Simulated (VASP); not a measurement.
# TaS2 in VASP: further runs

Runs on TaS2. Level: PBEsol+D4. Tasks: single point.

Program: VASP 6.6.1. These are calculated values, not measurements. Logs are shortened: lines on timing, memory, paths and dates and some standing lists are left out, and cuts for length are marked.

## 1. The sheet as given

The cell holds a sheet with vacuum, 3 atoms: a = 3.286 Å, b = 3.286 Å, c = 30.040 Å, α = 90.00°, β = 90.00°, γ = 120.00°.

The cell was built by a generator and needn't be a form met in nature.

## 2. Single point, PBEsol+D4

Contents of INCAR:

```
PREC = Accurate
ENCUT = 520
EDIFF = 1E-7
ISMEAR = 0
SIGMA = 0.08
LREAL = False
LASPH = True
NELM = 100
ALGO = Normal
ISIF = 2
LWAVE = False
LCHARG = False
LDIPOL = True
IDIPOL = 3
DIPOL = 0.5 0.5 0.285
GGA = PS
IVDW = 13
NBANDS = 18
```

Contents of KPOINTS:

```
regular mesh
0
Gamma
  12 12 1
```

Contents of POSCAR:

```
TaS2
1.0
    3.2857771037      0.0000000000      0.0000000000
   -1.6428885518      2.8455664430      0.0000000000
    0.0000000000      0.0000000000     30.0399999981
S Ta
2 1
Direct
    0.6666666667      0.3333333333      0.2330461566
    0.6666666667      0.3333333333      0.3368606344
    0.3333333333      0.6666666667      0.2849533955
```

Potentials or basis: VASP PAW PBE potentials, release 64 (S, Ta_pv).

On the command line:

```bash
> cat potpaw_PBE.64/S/POTCAR potpaw_PBE.64/Ta_pv/POTCAR > POTCAR
> mpirun -np 1 vasp_std > vasp.out
```

OUTCAR:

```text
PREC = Accurate
   ENCUT = 520
   EDIFF = 1E-7
   ISMEAR = 0
   LREAL = False
   LASPH = True
   NELM = 100
   ISIF = 2
   GGA = PS
   IVDW = 13

 ion  position               nearest neighbor table
   1  0.667  0.333  0.233-   3 2.46   3 2.46   3 2.46
   2  0.667  0.333  0.337-   3 2.46   3 2.46   3 2.46
   3  0.333  0.667  0.285-   1 2.46   2 2.46   1 2.46   2 2.46   1 2.46   2 2.46

  LATTYP: Found a hexagonal cell.
 ALAT       =     3.2857771037
 C/A-ratio  =     9.1424339053

  Lattice vectors:

 A1 = (   3.2857771037,   0.0000000000,   0.0000000000)
 A2 = (  -1.6428885518,   2.8455664430,   0.0000000000)
 A3 = (   0.0000000000,   0.0000000000,  30.0399999981)

Analysis of symmetry for initial positions (statically):
=====================================================================
 Subroutine PRICEL returns:
 Original cell was already a primitive cell.

 Routine SETGRP: Setting up the symmetry group for a
 hexagonal supercell.

 Subroutine GETGRP returns: Found 12 space group operations
 (whereof  6 operations were pure point group operations)
 out of a pool of 24 trial point group operations.

The static configuration has the point symmetry C_3v.
 The point group associated with its full space group is D_3h.

Analysis of symmetry for dynamics (positions and initial velocities):
=====================================================================
 Subroutine PRICEL returns:
 Original cell was already a primitive cell.

 Routine SETGRP: Setting up the symmetry group for a
 hexagonal supercell.

 Subroutine GETGRP returns: Found 12 space group operations
 (whereof  6 operations were pure point group operations)
 out of a pool of 24 trial point group operations.

The dynamic configuration has the point symmetry C_3v.
 The point group associated with its full space group is D_3h.

 Subroutine INISYM returns: Found 12 space group operations
 (whereof  6 operations are pure point group operations),
 and found     1 'primitive' translations

----------------------------------------------------------------------------------------

                                     Primitive cell

  volume of cell :     280.8709

  direct lattice vectors                    reciprocal lattice vectors
     3.285777104  0.000000000  0.000000000     0.304342008  0.175711940  0.000000000
    -1.642888552  2.845566443  0.000000000     0.000000000  0.351423880  0.000000000
     0.000000000  0.000000000 30.039999998     0.000000000  0.000000000  0.033288948

  length of vectors
     3.285777104  3.285777104 30.039999998     0.351423880  0.351423880  0.033288948

  position of ions in fractional coordinates (direct lattice)
     0.666666667  0.333333333  0.233046157
     0.666666667  0.333333333  0.336860634
     0.333333333  0.666666667  0.284953395

  ion indices of the primitive-cell ions
   primitive index   ion index
                 1           1
                 2           2
                 3           3

----------------------------------------------------------------------------------------

 KPOINTS: regular mesh

Automatic generation of k-mesh.
 Grid dimensions read from file:
 generate k-points for:   12   12    1

 Generating k-lattice:

  Cartesian coordinates                     Fractional coordinates (reciprocal lattice)
     0.025361834  0.014642662  0.000000000     0.083333333  0.000000000  0.000000000
     0.000000000  0.029285323  0.000000000     0.000000000  0.083333333  0.000000000
     0.000000000  0.000000000  0.033288948     0.000000000  0.000000000  1.000000000

  Length of vectors
     0.029285323  0.029285323  0.033288948

  Shift w.r.t. Gamma in fractional coordinates (k-lattice)
     0.000000000  0.000000000  0.000000000

 Subroutine IBZKPT returns following result:
 ===========================================

 Found     19 irreducible k-points:

 Following reciprocal coordinates:
            Coordinates               Weight
  0.000000  0.000000  0.000000      1.000000
  0.083333  0.000000  0.000000      6.000000
  0.166667  0.000000  0.000000      6.000000
  0.250000 -0.000000  0.000000      6.000000
  0.333333 -0.000000  0.000000      6.000000
  0.416667 -0.000000  0.000000      6.000000
[... 11 lines left out ...]
  0.333333  0.250000  0.000000     12.000000
  0.333333  0.333333  0.000000      2.000000
   k-points           NKPTS =     19   k-points in BZ     NKDIM =     19   number of bands    NBANDS=     18
   number of dos      NEDOS =    301   number of ions     NIONS =      3
   total plane-waves  NPLWV = 129024
   dimension x,y,z NGX =    24 NGY =   24 NGZ =  224
   dimension x,y,z NGXF=    48 NGYF=   48 NGZF=  448
   ions per type =               2   1
   NGX,Y,Z   is equivalent  to a cutoff of  12.14, 12.14, 12.40 a.u.
   NGXF,Y,Z  is equivalent  to a cutoff of  24.29, 24.29, 24.79 a.u.
 SYSTEM =  unknown system
   PREC   = accura    normal or accurate (medium, high low for compatibility)
   ISTART =      0    job   : 0-new  1-cont  2-samecut
   ICHARG =      2    charge: 1-file 2-atom 10-const
   ISPIN  =      1    spin polarized calculation?
   LNONCOLLINEAR =      F non collinear calculations
   LSORBIT =      F    spin-orbit coupling
   LASPH  =      T    aspherical Exc in radial PAW
   ENCUT  =  520.0 eV  38.22 Ry    6.18 a.u.   6.11  6.11 55.85*2*pi/ulx,y,z
   NELM   =    100;   NELMIN=  2; NELMDL= -5     # of ELM steps
   EDIFF  = 0.1E-06   stopping-criterion for ELM
   LREAL  =      F    real-space projection
   EDIFFG = 0.1E-05   stopping-criterion for IOM
   NSW    =      0    number of steps for IOM
   IBRION =     -1    ionic relax: 0-MD 1-quasi-New 2-CG
   NFREE  =      0    steps in history (QN), initial steepest desc. (CG)
   ISIF   =      2    stress and relaxation
   ISYM   =      2    0-nonsym 1-usesym 2-fastsym
   POTIM  = 0.5000    time-step for ionic-motion
   TEBEG  =    0.0;   TEEND  =   0.0 temperature during run
   PSTRESS=    0.0 pullay stress
   NELECT =      23.0000    total number of electrons
   NUPDOWN=      -1.0000    fix difference up-down
   EMIN   =  10.00;   EMAX   =-10.00  energy-range for DOS
   EFERMI =   0.00;   METHOD = LEGACY
   ISMEAR =     0;   SIGMA  =   0.08  broadening in eV -4-tet -1-fermi 0-gaus
   EFERMI_NEDOS =   21; number of points for ismear=-14 and -15
   IALGO  =     38    algorithm
   IMIX   =      4    mixing-type and parameters
     AMIX     =   0.40;   BMIX     =  1.00
     AMIX_MAG =   1.60;   BMIX_MAG =  1.00
  volume/ion in A,a.u.               =      93.62       631.80
  Fermi-wavevector in a.u.,A,eV,Ry     =   0.710911  1.343427  6.876308  0.505394
  Thomas-Fermi vector in A             =   1.797883
   LORBIT       =      0    0 simple, 1 ext, 2 COOP (PROOUT), +10 PAW based schemes
   GGA     = PS    functional components
   LHFCALC =     F    Hartree Fock is set to
   AEXX    =    0.0000 exact exchange contribution
   IVDW    =    13    specifies the selected vdW correction
   LEPSILON=     F    determine dielectric tensor
   LRPA    =     F    only Hartree local field effects (RPA)
 non-spin polarized calculation
 Gauss-broadening in eV      SIGMA  =   0.08
  energy-cutoff  :      520.00
  volume of cell :      280.87
 maximum number of plane-waves:      7662
   NGX = 13   NGY = 13   NGZ =111

 dipolmoment           0.000000      0.000000     -0.000020 electrons x Angstroem

 number of electron      22.9999995 magnetization

 dipolmoment           0.000000      0.000000      0.000001 electrons x Angstroem

 Free energy of the ion-electron system (eV)
  ---------------------------------------------------
  ext. energy  EPLUGINS =         0.00000000
  ---------------------------------------------------
  free energy    TOTEN  =       -24.59730218 eV

  energy without entropy =      -24.59090904  energy(sigma->0) =      -24.59410561

 E-fermi :  -3.7783     XC(G=0):  -2.4832

 val. band max:       -3.7827984797   @ k =   0.2500  -0.0000   0.0000
 cond. band min:      -3.7116403866   @ k =   0.3333   0.1667   0.0000
 fundamental gap:      0.0711580931
 Fermi energy:        -3.7783057648

 k-point     1 :       0.0000    0.0000    0.0000
  band No.  band energies     occupation
      1     -38.1379      2.00000
      2     -37.9903      2.00000
      3     -37.9903      2.00000
      4     -17.9001      2.00000
      5     -16.2629      2.00000
      6      -9.4878      2.00000
[... 10 lines left out ...]
     17       1.0684      0.00000
     18       1.9197      0.00000

 k-point     2 :       0.0833    0.0000    0.0000
  band No.  band energies     occupation
      1     -38.1333      2.00000
      2     -38.0147      2.00000
      3     -37.9958      2.00000
      4     -17.7947      2.00000
      5     -16.2315      2.00000
      6      -9.3616      2.00000
[... 10 lines left out ...]
     17       1.5259      0.00000
     18       2.0511      0.00000

 k-point     3 :       0.1667    0.0000    0.0000
  band No.  band energies     occupation
      1     -38.1207      2.00000
      2     -38.0806      2.00000
      3     -38.0109      2.00000
      4     -17.4966      2.00000
      5     -16.1427      2.00000
      6      -9.0199      2.00000
[... 10 lines left out ...]
     17       2.2588      0.00000
     18       2.4280      0.00000

 k-point     4 :       0.2500   -0.0000    0.0000
  band No.  band energies     occupation
      1     -38.1693      2.00000
      2     -38.1035      2.00000
      3     -38.0315      2.00000
      4     -17.0596      2.00000
      5     -16.0134      2.00000
      6      -8.6710      2.00000
[... 10 lines left out ...]
     17       2.8233      0.00000
     18       3.0128      0.00000

 k-point     5 :       0.3333   -0.0000    0.0000
  band No.  band energies     occupation
      1     -38.2565      2.00000
      2     -38.0862      2.00000
      3     -38.0519      2.00000
      4     -16.5756      2.00000
      5     -15.8730      2.00000
      6      -8.9798      2.00000
[... 10 lines left out ...]
     17       3.0650      0.00000
     18       3.6858      0.00000

 k-point     6 :       0.4167   -0.0000    0.0000
  band No.  band energies     occupation
      1     -38.3194      2.00000
      2     -38.0735      2.00000
      3     -38.0668      2.00000
      4     -16.1785      2.00000
      5     -15.7619      2.00000
      6      -9.4498      2.00000
[... 10 lines left out ...]
     17       2.2848      0.00000
     18       4.0960      0.00000

 k-point     7 :       0.5000   -0.0000    0.0000
  band No.  band energies     occupation
      1     -38.3422      2.00000
      2     -38.0722      2.00000
      3     -38.0688      2.00000
      4     -16.0207      2.00000
      5     -15.7191      2.00000
      6      -9.6355      2.00000
[... 10 lines left out ...]
     17       1.7033      0.00000
     18       4.2186      0.00000

 k-point     8 :       0.0833    0.0833    0.0000
  band No.  band energies     occupation
      1     -38.1247      2.00000
      2     -38.0586      2.00000
      3     -38.0074      2.00000
      4     -17.5929      2.00000
      5     -16.1713      2.00000
      6      -9.1246      2.00000
[... 10 lines left out ...]
     17       2.1027      0.00000
     18       2.3056      0.00000
[... 124 lines left out ...]
     17       3.6785      0.00000
     18       4.1037      0.00000

 k-point    15 :       0.3333    0.1667    0.0000
  band No.  band energies     occupation
      1     -38.2986      2.00000
      2     -38.1178      2.00000
      3     -38.0688      2.00000
      4     -16.0358      2.00000
      5     -15.7028      2.00000
      6      -9.1303      2.00000
[... 10 lines left out ...]
     17       2.8986      0.00000
     18       4.6027      0.00000

 k-point    16 :       0.4167    0.1667    0.0000
  band No.  band energies     occupation
      1     -38.3137      2.00000
      2     -38.1273      2.00000
      3     -38.0648      2.00000
      4     -15.8976      2.00000
      5     -15.6615      2.00000
      6      -9.2445      2.00000
[... 10 lines left out ...]
     17       2.3700      0.00000
     18       5.0595      0.00000

 k-point    17 :       0.2500    0.2500    0.0000
  band No.  band energies     occupation
      1     -38.2779      2.00000
      2     -38.1391      2.00000
      3     -38.0688      2.00000
      4     -16.0408      2.00000
      5     -15.6974      2.00000
      6      -8.8904      2.00000
[... 10 lines left out ...]
     17       3.4931      0.00000
     18       4.4591      0.00000

 k-point    18 :       0.3333    0.2500    0.0000
  band No.  band energies     occupation
      1     -38.2823      2.00000
      2     -38.1742      2.00000
      3     -38.0625      2.00000
      4     -15.8263      2.00000
      5     -15.6264      2.00000
      6      -8.8449      2.00000
[... 10 lines left out ...]
     17       3.0534      0.00000
     18       4.2812      0.00000

 k-point    19 :       0.3333    0.3333    0.0000
  band No.  band energies     occupation
      1     -38.2564      2.00000
      2     -38.2148      2.00000
      3     -38.0602      2.00000
      4     -15.7483      2.00000
      5     -15.5960      2.00000
      6      -8.8647      2.00000
[... 10 lines left out ...]
     17       3.3826      0.00000
     18       3.6267      0.00000

------------------------ aborting loop because EDIFF is reached ----------------------------------------

 vacuum level on the upper side and lower side of the slab       (xc-potential included)        -0.009        -0.009

  DFT-D4 for vdW energy calculation

  Edisp (eV):   -0.36990

  FORCE on cell =-STRESS in cart. coord.  units (eV):
  Direction    XX          YY          ZZ          XY          YZ          ZX
  --------------------------------------------------------------------------------------
  -------------------------------------------------------------------------------------
  Total       0.02234     0.02234     0.03499     0.00000     0.00000    -0.00000
  in kB       0.12743     0.12743     0.19961     0.00000     0.00000    -0.00000
  external pressure =        0.15 kB  Pullay stress =        0.00 kB

 VOLUME and BASIS-vectors are now :
 -----------------------------------------------------------------------------
  energy-cutoff  :      520.00
  volume of cell :      280.87
      direct lattice vectors                 reciprocal lattice vectors
     3.285777104  0.000000000  0.000000000     0.304342008  0.175711940  0.000000000
    -1.642888552  2.845566443  0.000000000     0.000000000  0.351423880  0.000000000
     0.000000000  0.000000000 30.039999998     0.000000000  0.000000000  0.033288948

 POSITION                                       TOTAL-FORCE (eV/Angst)
 -----------------------------------------------------------------------------------
      1.64289      0.94852      7.00071         0.000000     -0.000000     -0.017376
      1.64289      0.94852     10.11929         0.000000      0.000000      0.017376
     -0.00000      1.89704      8.56000        -0.000000      0.000000     -0.000000
 -----------------------------------------------------------------------------------
    total drift:                               -0.000000      0.000000      0.000070

  FREE ENERGIE OF THE ION-ELECTRON SYSTEM (eV)
  ---------------------------------------------------
  free  energy   TOTEN  =       -24.9672033447 eV

  energy  without entropy=      -24.9608102036  energy(sigma->0) =      -24.96400677

 vacuum level on the upper side and lower side of the slab         2.156         2.155
```

Wall time 89 s (1 thread of Intel Xeon 6975P-C (Granite Rapids), shared host); peak memory 0.39 GiB.

What came out:

* Free energy: -24.9672 eV
* Largest force: 0.017 eV/Å
* Band gap on the k mesh: none (metal or under the smearing width)
* Dispersion energy per atom: -0.123 eV

Forces on the atoms (eV/Å):
```
S    0.000  0.000 -0.017
S    0.000  0.000  0.017
Ta   0.000  0.000  0.000
```

Levels at points of the mesh, in eV from the Fermi level:
```tsv
k point	band 7	band 8	band 9	band 10	band 11	band 12	band 13	band 14	band 15	band 16
(0.00, 0.00, 0.00)	-2.38	-2.38	-1.58	-1.19	-1.19	0.99	3.42	3.42	3.52	3.52
(0.50, 0.00, 0.00)	-4.49	-3.85	-2.89	-1.57	-1.12	-0.28	3.85	4.22	4.56	5.47
```

Caveat: the PAW data sets were made with another functional, which shifts forces and pressure a little. The run has no spin-orbit coupling, so splittings on Ta are missing.

## 3. Single point, PBEsol+D4

This run uses another cell than the first one, of 54.47 Å³/atom, 0.582 times its volume.

Contents of INCAR:

```
  PREC = Accurate
  ENCUT = 520
  EDIFF = 1E-6
  ISMEAR = 0
  SIGMA = 0.08
  LREAL = False
  LASPH = True
  NELM = 100
  ALGO = Fast
  ISIF = 2
  LWAVE = False
  LCHARG = False
  LDIPOL = True
  IDIPOL = 3
  DIPOL = 0.5 0.5 0.500
  GGA = PS
  IVDW = 13
  NBANDS = 18
```

Contents of KPOINTS:

```
Automatic mesh
0
Gamma
  12 12 1
```

Contents of POSCAR:

```
TaS2
1.0
    3.3200000000      0.0000000000      0.0000000000
   -1.6600000000      2.8752043406      0.0000000000
    0.0000000000      0.0000000000     17.1200000000
S Ta
2 1
Direct
    0.6666670000      0.3333330000      0.4088785047
    0.6666670000      0.3333330000      0.5911214953
    0.3333330000      0.6666670000      0.5000000000
```

Potentials or basis: VASP PAW PBE potentials, release 64 (S, Ta_pv).

On the command line:

```bash
> cat potpaw_PBE.64/S/POTCAR potpaw_PBE.64/Ta_pv/POTCAR > POTCAR
> mpirun -np 1 vasp_std > vasp.out
```

Wall time 66 s (1 thread of Intel Xeon 6975P-C (Granite Rapids), shared host); peak memory 0.31 GiB.

Results (log left out):

- Free energy: -24.9569 eV
- Largest force: 0.194 eV/Å
- Band gap on the k mesh: none (metal or under the smearing width)
- Dispersion energy per atom: -0.121 eV

Forces on the atoms (eV/Å):
```
S    0.000  0.000  0.194
S    0.000  0.000 -0.194
Ta   0.000  0.000  0.000
```

Levels at points of the mesh, in eV from the Fermi level:
```csv
k point,band 8,band 9,band 10,band 11,band 12,band 13,band 14,band 15
"(0.00, 0.00, 0.00)",-2.40,-1.51,-1.25,-1.25,1.02,3.32,3.32,3.42
"(0.50, 0.00, 0.00)",-3.81,-2.88,-1.52,-1.19,-0.27,3.68,4.05,4.49
```

Caveat: the PAW data sets were made with another functional, which shifts forces and pressure a little. The run has no spin-orbit coupling, so splittings on Ta are missing.
